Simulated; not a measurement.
A plane-wave DFT run (scalar-relativistic PAW potentials unless the input names others): input and command.

```yaml
crystal:
  lattice:
    - [0.0, 3.2168, 3.2168]
    - [3.2168, 0.0, 3.2168]
    - [3.2168, 3.2168, 0.0]
  atoms:
    - { symbol: K, position: [0.0, 0.0, 0.0] }
    - { symbol: Cl, position: [0.25, 0.25, 0.25] }
basis:
  ecutwfc: 420
kpoints:
  mp_grid: { grid: [6, 6, 6], kspacing: 0.3 }
hamiltonian:
  xc: lda
scf:
  occupations: { method: gaussian, width: 0.02 }
  max_iter: 60
output:
  forces: true
  eigenvalues: true
  stress: true
```

```bash
dft run input.yaml --threads 1 --pin off --max-ram 2560MiB --backend cpu --events-out ev --progress --plain --runs-dir out
```

Question: What is wrong with this input?

Answer: The program refuses it, because of a mesh typed together with a spacing (kpoints.mp_grid.kspacing: not typed → 0.3). Without that key it is accepted.

Abridged log:
```
Error: invalid value for `kpoints.mp_grid.kspacing`: mutually exclusive with `grid` — set one or the other
```